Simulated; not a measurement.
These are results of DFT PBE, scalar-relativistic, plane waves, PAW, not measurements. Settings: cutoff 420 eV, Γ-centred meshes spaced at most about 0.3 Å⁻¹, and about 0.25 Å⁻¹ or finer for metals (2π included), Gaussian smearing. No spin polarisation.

All energies are static (0 K, no zero-point motion).

Two relaxed structures of NaSr2Sn3:

A.

```yaml
crystal:
  lattice:
    - [5.36875, 0.00000, 0.00000]
    - [-2.68437, 4.64947, 0.00000]
    - [0.00000, 0.00000, 7.69283]
  atoms:
    - { symbol: Na, position: [0.00000, 0.00000, 0.00000] }
    - { symbol: Sr, position: [0.66667, 0.33333, 0.24419] }
    - { symbol: Sr, position: [0.66667, 0.33333, 0.75582] }
    - { symbol: Sn, position: [0.00000, 0.00000, 0.50000] }
    - { symbol: Sn, position: [0.33333, 0.66667, 0.00000] }
    - { symbol: Sn, position: [0.33333, 0.66667, 0.50000] }
```

B.

```yaml
crystal:
  lattice:
    - [5.61583, 0.00000, 0.00000]
    - [-2.80792, 4.86345, 0.00000]
    - [0.00000, 0.00000, 6.93523]
  atoms:
    - { symbol: Na, position: [0.00000, 0.00000, 0.50000] }
    - { symbol: Sr, position: [0.33333, 0.66667, 0.82317] }
    - { symbol: Sr, position: [0.66667, 0.33333, 0.17683] }
    - { symbol: Sn, position: [0.33333, 0.66667, 0.33682] }
    - { symbol: Sn, position: [0.66667, 0.33333, 0.66318] }
    - { symbol: Sn, position: [0.00000, 0.00000, 0.00000] }
```

Task: Which form is favoured at zero pressure, and by what margin per atom?

Result: B is lower, by 7 meV/atom. A has space group P-6m2 (No. 187), 32.0 Å³/atom and no gap on its mesh; B has space group P-3m1 (No. 164), 31.6 Å³/atom and no gap. Counting all near atoms (those within 1.25 times the shortest distance at each site; a plus sign parts nearer from farther groups), A has Na 3+8, Sr 14, Sn 3+8 and B has Na 8+6, Sr 8+6, Sn 8+6. In A, Na has 3 Sn at 3.10 Å, 6 Sr at 3.62 Å and 2 Sn at 3.85 Å; Sr has 9 Sn at 3.62–3.67 Å, 3 Na at 3.62 Å and 2 Sr at 3.76–3.94 Å; around Sn on its first site lie 3 Sn at 3.10 Å, 6 Sr at 3.67 Å and 2 Na at 3.85 Å; 2 more sites not described. In B, around Na lie 8 Sn at 3.43–3.47 Å and 6 Sr at 3.94 Å; Sr has 8 Sn at 3.37–3.56 Å, 3 Na at 3.94 Å and 3 Sr at 4.07 Å; Sn on a site of symmetry 3m is surrounded by 5 Sr at 3.37–3.56 Å, 3 Na at 3.43 Å and 6 Sn at 3.95–4.00 Å; 1 more site not described. Both come from invented guesses. The lowest form computed isn't among them: it has space group R-3m (No. 166), 30.6 Å³/atom and lies 27 meV/atom below the best shown.

For metals, differences of a few meV/atom aren't resolved. Cells relaxed within their symmetry can be saddle points. Some types were kept out of the candidates beforehand, so the set may lack a known form.
